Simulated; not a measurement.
Cd2Se3: competing structures

Level of theory: DFT PBE, scalar-relativistic, plane waves, PAW. All cells share a 420 eV cutoff and Γ-centred k meshes spaced at most about 0.3 Å⁻¹ (about 0.25 or finer for metals, 2π included). No spin polarisation.

The zero of energy is the elements' standard structures at the same level; no fitted shifts are applied.

These are static total energies at zero pressure. Only the structures computed here compete, so a lower one can exist. The k mesh leaves some 4 meV/atom of noise in the energy of each metallic cell. No dispersion correction is applied, so the spacing and binding between layers, chains or molecules are poorly described (R-3m at 23.8 Å³/atom, P-6m2, P-3m1), and this can change margins and order among such cells. The reference form of Se is held partly by dispersion forces, which this level lacks.

Invented guesses were relaxed alike, and ends that match in structure were merged. ΔE counts from the first row. Coordination counts Se atoms around Cd (those within 1.25 times the shortest such distance or 1.15 times the sum of covalent radii, 1.27 where that leaves under three; the shortest distance is added where it exceeds 1.18 times the sum of covalent radii; a slash parts the counts of unlike sites). The ends were matched against large subsets of the Crystallography Open Database and the Materials Project, so a missing match doesn't prove that a structure is unreported.

```csv
#,reached from,type and space group,atoms,Å³/atom,coordination,ΔE (meV/atom),gap on mesh (eV),in databases
1,random cell,R-3m (No. 166),5,26.0,Cd 6,0,0.00,no match
2,a cell proposed by chemical analogy,"tetradymite, R-3m (No. 166)",5,23.8,Cd 6,150,0.00,no match
3,Co3Ge2 type (P-6m2),P-6m2 (No. 187),5,30.8,Cd 3/6,176,0.00,no match
4,Tb2O3 type (P-3m1),P-3m1 (No. 164),5,24.3,Cd 6,177,0.00,no match
5,a cell proposed by chemical analogy,P3m1 (No. 156),5,32.5,Cd 4,202,0.00,no match
6,Mg3P2 type (Pn-3m),Pn-3m (No. 224),10,28.3,Cd 6,221,0.00,no match
7,random cell,P4/mmm (No. 123),5,34.4,Cd 2/8 from 3.9 Å,707,0.00,no match
8,Tl2F3 type (Pm-3m),Pm-3m (No. 221),5,28.7,Cd 6/12 from 3.7 Å,793,0.00,no match
```

The lowest: Space group R-3m (No. 166), trigonal, a = 4.258 Å, c = 24.875 Å. Around Cd lie 3 Se at 2.78 Å and 3 Se at 2.95 Å; Se on a site of symmetry 3m has 1 Se at 2.41 Å and 3 Cd at 2.78 Å; Se on a site of symmetry -3m is surrounded by 6 Cd at 2.95 Å. Its energy over the elements is −0.35 eV/atom. Whether it is stable depends on the other phases of the system, which aren't compared here. An observed structure of this formula, if there is one, may be missing.

Space group R-3m:H (No. 166). a = 4.258 Å, b = 4.258 Å, c = 24.875 Å, α = 90.00°, β = 90.00°, γ = 120.00°
```json
{"atom": "Cd", "site": "6c", "symmetry": "3m", "x": "0.3333", "y": "0.6667", "z": "0.8992"}
{"atom": "Se", "site": "6c", "symmetry": "3m", "x": "0.0000", "y": "0.0000", "z": "0.9516"}
{"atom": "Se", "site": "3b", "symmetry": "-3m", "x": "0.6667", "y": "0.3333", "z": "0.8333"}
```

The second: Space group R-3m (No. 166), trigonal, a = 4.068 Å, c = 24.885 Å. Cd has 6 Se at 2.77–2.89 Å; Se on a site of symmetry 3m has 3 Cd at 2.77 Å and 3 Se at 3.07 Å; Se on a site of symmetry -3m is surrounded by 6 Cd at 2.89 Å. Counting Se atoms around Cd, the first and the second both have Cd 6. The first holds Se–Se pairs (shortest 2.41 Å); in the second the shortest Se–Se distance is 3.07 Å. Cells relaxed within their symmetry can be saddle points.

```xyz
5
Lattice="2.0342 1.1745 8.2951 -2.0342 1.1745 8.2951 0.0000 -2.3489 8.2951" Properties=species:S:1:pos:R:3 pbc="T T T"
Cd    0.0000    0.0000    9.9841
Cd    0.0000    0.0000   14.9011
Se    0.0000    0.0000   19.7496
Se    0.0000    0.0000    5.1356
Se    0.0000    0.0000    0.0000
```

Some types were kept out of the candidates beforehand, so the set may lack a known form.
